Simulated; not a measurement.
Relaxed sheet of LuIBr:

```yaml
crystal:
  lattice:
    - [3.84598, 0.00000, 0.00000]
    - [-1.92299, 3.33072, 0.00000]
    - [0.00000, 0.00000, 32.00000]
  periodic: [true, true, false]
  atoms:
    - { symbol: Lu, position: [0.00000, 0.00000, 0.50251] }
    - { symbol: Br, position: [0.33333, 0.66667, 0.55898] }
    - { symbol: I, position: [0.33333, 0.66667, 0.43850] }
```

These are results of an electronic-structure code, DFT PBE+D3(BJ), scalar-relativistic, plane waves, PAW, not measurements. Settings: cutoff 420 eV, Γ-centred mesh 12×12×1 on the computed 3-atom cell, Gaussian smearing of 0.01 eV; collinear spin with starting moments 0.3 0.0 0.0 μB. The sheet is isolated along c (Coulomb cut-off).

Atoms relax at each strain; gaps are the least on the k mesh and, where one was run, the band path; stress is positive in compression. Unstrained, the thickness is 3.855 Å; its gap was read on the k mesh alone and doesn't compare with the rows, so it is left out.

(1) How does it respond to strain along x (y held)?

The state reached may not be the lowest one. Spin-orbit coupling is left out, which matters for the bands of heavy elements. The sheet is a generated trial structure of the 1H type, which may not exist. Gaps are read on the k points sampled, so a band crossing between them can be missed.

Answers

(1) 
| strain (%) | ΔE (meV/cell) | σxx (N/m) | σyy (N/m) | gap | thickness (Å) |
| --- | --- | --- | --- | --- | --- |
| -2 | 8.6 | 1.11 | 0.28 | 0.12 eV | 3.881 |
| +2 | 7.7 | -0.94 | -0.27 | 0.17 eV | 3.830 |
| +5 | 44.7 | -2.10 | -0.67 | 0.15 eV | 3.793 |

The stresses at ±2 % give C11 = 51 N/m along the strain and C12 = 14 N/m across it. The energy's curvature, (ΔE₊ + ΔE₋)/(ε²·A) with A = 12.81 Å², gives 51 N/m for C11.

Wall time of the runs with 3 atoms in the input, where recorded: PBE+D3(BJ) cell relaxation, 67 s; PBE+D3(BJ) relaxation (3 runs), 3.1 to 4.2 min each. They ran on 4 threads of Arm Neoverse V1. Launch command: `dft run input.yaml --threads 4 --pin off --max-ram 10240MiB --backend cpu --events-out ev --progress --plain --runs-dir out`. This isn't a like-for-like benchmark. The hosts were shared with other jobs. The program was a development build.
